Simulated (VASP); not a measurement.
# RbCl in VASP: relaxing the cell with several functionals, part 2 of 2

VASP 6.6.1, plane waves, PAW.

## 4. Relaxation with LDA

INCAR reads:

```
ENCUT = 600.000000
SIGMA = 0.020000
EDIFF = 1.00e-07
EDIFFG = -5.00e-03
GGA = CA
PREC = Accurate
IBRION = 2
ISIF = 3
ISMEAR = -1
NBANDS = 15
NELM = 120
NSW = 40
LASPH = .TRUE.
LCHARG = .FALSE.
LWAVE = .FALSE.
LREAL = .FALSE.
```

KPOINTS reads:

```
KPOINTS created by Atomic Simulation Environment
0
Gamma
6 6 6
0 0 0
```

POSCAR reads:

```
Rb Cl
 1.0000000000000000
     0.0000000000000000    3.3481350697271832    3.3481350697271832
     3.3481350697271832    0.0000000000000000    3.3481350697271832
     3.3481350697271832    3.3481350697271832    0.0000000000000000
 Rb  Cl
   1   1
Cartesian
  0.0000000000000000  0.0000000000000000 -0.0000000000000000
  3.3481350697271832  3.3481350697271832  3.3481350697271832
```

Potentials: the recommended LDA PAW datasets, 16 valence electrons in the neutral cell.

Started as:

```bash
$ mpirun -np 1 vasp_std
```

The first run moved the cell so far that it was started again from its end, on a fresh basis. The second run's POSCAR:

```
Rb Cl
 1.0000000000000000
     0.0000000000000000    3.1913240551685798    3.1913240551685798
     3.1913240551685798    0.0000000000000000    3.1913240551685798
     3.1913240551685798    3.1913240551685798    0.0000000000000000
 Rb  Cl
   1   1
Cartesian
  0.0000000000000000  0.0000000000000000  0.0000000000000000
  3.1913240551685798  3.1913240551685798  3.1913240551685798
```

The files below are the second run's.

Standard output, without the iteration lines:

```text
POSCAR found type information on POSCAR RbCl
 POSCAR found :  2 types and       2 ions
 LDA part: xc-table for (Slater(with rela. corr.)+CA(PZ))
 , standard interpolation
 POSCAR, INCAR and KPOINTS ok, starting setup
 FFT: planning ... GRIDC
 FFT: planning ... GRID_SOFT
 FFT: planning ... GRID
 WAVECAR not read
 WARNING: random wavefunctions but no delay for mixing, default for NELMDL
 entering main loop
 curvature:   0.00 expect dE= 0.000E+00 dE for cont linesearch  0.000E+00
 search vector abs. value=  0.499E-05
 reached required accuracy - stopping structural energy minimisation
```

OSZICAR:

```text
N       E                     dE             d eps       ncg     rms          rms(c)
DAV:   1     0.837749284298E+02    0.83775E+02   -0.75771E+03   480   0.105E+03
DAV:   2    -0.199858749875E+01   -0.85774E+02   -0.75790E+02   682   0.176E+02
DAV:   3    -0.746066340750E+01   -0.54621E+01   -0.54308E+01   649   0.459E+01
DAV:   4    -0.760898669111E+01   -0.14832E+00   -0.14830E+00   683   0.709E+00
DAV:   5    -0.761003133314E+01   -0.10446E-02   -0.10446E-02   657   0.581E-01    0.373E+00
DAV:   6    -0.729996885297E+01    0.31006E+00   -0.41285E-01   571   0.338E+00    0.285E+00
DAV:   7    -0.726834980992E+01    0.31619E-01   -0.74195E-02   655   0.158E+00    0.150E+00
DAV:   8    -0.726743353195E+01    0.91628E-03   -0.93396E-03   619   0.554E-01    0.143E-01
DAV:   9    -0.726759693036E+01   -0.16340E-03   -0.46675E-04   656   0.118E-01    0.870E-02
DAV:  10    -0.726768583804E+01   -0.88908E-04   -0.73948E-05   525   0.558E-02    0.734E-03
DAV:  11    -0.726768849812E+01   -0.26601E-05   -0.38699E-06   630   0.122E-02    0.408E-03
DAV:  12    -0.726768924575E+01   -0.74764E-06   -0.12223E-06   509   0.693E-03    0.132E-03
DAV:  13    -0.726768922971E+01    0.16046E-07   -0.70414E-08   550   0.186E-03
   1 F= -.72676892E+01 E0= -.72676892E+01  d E =-.726769E+01
```

From OUTCAR:

```text
k-points           NKPTS =     16   k-points in BZ     NKDIM =     16   number of bands    NBANDS=     15

   NELECT =      16.0000    total number of electrons

   dimension x,y,z NGX =    36 NGY =   36 NGZ =   36
   dimension x,y,z NGXF=    72 NGYF=   72 NGZF=   72

  energy-cutoff  :      600.00
  volume of cell :       65.00
      direct lattice vectors                 reciprocal lattice vectors
     0.000000000  3.191324055  3.191324055    -0.156674782  0.156674782  0.156674782
     3.191324055  0.000000000  3.191324055     0.156674782 -0.156674782  0.156674782
     3.191324055  3.191324055  0.000000000     0.156674782  0.156674782 -0.156674782

 k-points in reciprocal lattice and weights: KPOINTS created by Atomic Simulation Env
   0.00000000  0.00000000  0.00000000       0.005
   0.16666667  0.00000000  0.00000000       0.037
   0.33333333  0.00000000  0.00000000       0.037
   0.50000000  0.00000000  0.00000000       0.019
   0.16666667  0.16666667  0.00000000       0.028
   0.33333333  0.16666667  0.00000000       0.111
   0.50000000  0.16666667  0.00000000       0.111
  -0.33333333  0.16666667  0.00000000       0.111
[... 8 more k-points ...]

 E-fermi :  -1.3697

 k-point     1 :       0.0000    0.0000    0.0000
  band No.  band energies     occupation
      1     -25.3561      2.00000
      2     -13.7638      2.00000
      3      -9.4696      2.00000
      4      -9.4696      2.00000
      5      -9.4696      2.00000
      6      -1.7701      2.00000
      7      -1.7701      2.00000
      8      -1.7701      2.00000
      9       3.0773      0.00000
     10       5.9764      0.00000
     11       5.9764      0.00000
     12       5.9764      0.00000
     13       7.0903      0.00000
     14       7.0903      0.00000
     15      10.0719      0.00000

 k-point     2 :       0.1667    0.0000    0.0000
  band No.  band energies     occupation
      1     -25.3492      2.00000
      2     -13.7906      2.00000
      3      -9.4735      2.00000
      4      -9.4735      2.00000
      5      -9.4555      2.00000
      6      -2.1018      2.00000
      7      -1.8917      2.00000
      8      -1.8917      2.00000
      9       3.7818      0.00000
     10       5.7863      0.00000
     11       6.3603      0.00000
     12       6.3603      0.00000
     13       7.5705      0.00000
     14       7.5705      0.00000
     15      11.2707      0.00000

 k-point     3 :       0.3333    0.0000    0.0000
  band No.  band energies     occupation
      1     -25.3355      2.00000
      2     -13.8436      2.00000
      3      -9.4811      2.00000
      4      -9.4811      2.00000
      5      -9.4280      2.00000
      6      -2.6330      2.00000
      7      -2.1178      2.00000
      8      -2.1178      2.00000
      9       5.1976      0.00000
     10       5.8531      0.00000
     11       7.4294      0.00000
     12       7.4294      0.00000
     13       8.7650      0.00000
     14       8.7650      0.00000
     15      11.4451      0.00000

 k-point     4 :       0.5000    0.0000    0.0000
  band No.  band energies     occupation
      1     -25.3286      2.00000
      2     -13.8698      2.00000
      3      -9.4848      2.00000
      4      -9.4848      2.00000
      5      -9.4146      2.00000
      6      -2.8584      2.00000
      7      -2.2235      2.00000
      8      -2.2235      2.00000
      9       5.8742      0.00000
     10       6.1850      0.00000
     11       8.4681      0.00000
     12       8.4681      0.00000
     13       9.6324      0.00000
     14       9.6324      0.00000
     15      10.7261      0.00000

[... the tables of k-points 5 to 16 left out ...]

  Total        0.0083075      0.0083075      0.0083075      0.0000000     -0.0000000     -0.0000000
  in kB        0.2047561      0.2047561      0.2047561      0.0000000     -0.0000000     -0.0000000
  external PRESSURE =       0.2047561 kB  Pullay stress =       0.0000000 kB

 POSITION                                       TOTAL-FORCE (eV/Angst)
 -----------------------------------------------------------------------------------
      0.00000      0.00000      0.00000        -0.000000      0.000000     -0.000000
      3.19132      3.19132      3.19132         0.000000     -0.000000      0.000000
 -----------------------------------------------------------------------------------
    total drift:                                0.000000      0.000000      0.000000

  FREE ENERGIE OF THE ION-ELECTRON SYSTEM (eV)
  ---------------------------------------------------
  free  energy   TOTEN  =        -7.2676892297 eV

  energy  without entropy=       -7.2676892297  energy(sigma->0) =       -7.26768923
```

CONTCAR

```
Rb Cl
   1.00000000000000
     0.0000000000000000    3.1913240551685798    3.1913240551685798
     3.1913240551685798    0.0000000000000000    3.1913240551685798
     3.1913240551685798    3.1913240551685798    0.0000000000000000
  Rb              Cl
     1     1
Direct
     0.0000000000000000    0.0000000000000000    0.0000000000000000
     0.5000000000000000    0.5000000000000000    0.5000000000000000

  0.00000000E+00  0.00000000E+00  0.00000000E+00
  0.00000000E+00  0.00000000E+00  0.00000000E+00
```

Hardware: 1 MPI rank of Intel Xeon Platinum 8488C, shared host.

|  | before | after | change |
| --- | --- | --- | --- |
| a (Å) | 6.696 | 6.383 | -4.68 % |
| volume (Å³/atom) | 37.533 | 32.502 | -13.40 % |
| shortest distance (Å) | 3.348 | 3.191 | -4.68 % |
| space group | Fm-3m | Fm-3m | same |

## 5. Results

This closing draws on all 2 parts.

| level | a (Å) | volume (Å³/atom) | space group | unnamed code: volume (Å³/atom) |
| --- | --- | --- | --- | --- |
| PBE | 6.704 | 37.660 | Fm-3m | 37.533 |
| PBEsol | 6.549 | 35.112 | Fm-3m | 35.036 |
| LDA | 6.383 | 32.502 | Fm-3m | 32.433 |

**Reading.** The PBE run changed the volume by +12.8 % from its own start of 33.39 Å³/atom. LDA gives the smallest cell and PBE the largest, 15.9 % apart in volume. LDA's volume lies 13.7 % below PBE's. A measured a is 6.581 Å (300.15 K; a printed reference work, data compilation); the misses are PBE +1.9 %, PBEsol -0.5 %, LDA -3.0 %. The two programs differ by at most 0.34 % in volume, much less than the spread of the functionals. Each program uses its own PAW datasets and cutoff. LDA means the Perdew–Zunger form in VASP and the Perdew–Wang form in the unnamed code.

Wall time of the runs with 2 atoms in the input: LDA relaxation, 17 s; PBEsol relaxation, 30 s; PBE relaxation, 32 s. They ran on one MPI rank of Intel Xeon Platinum 8488C. Each time covers all that its run computed. The machines were shared with other jobs.
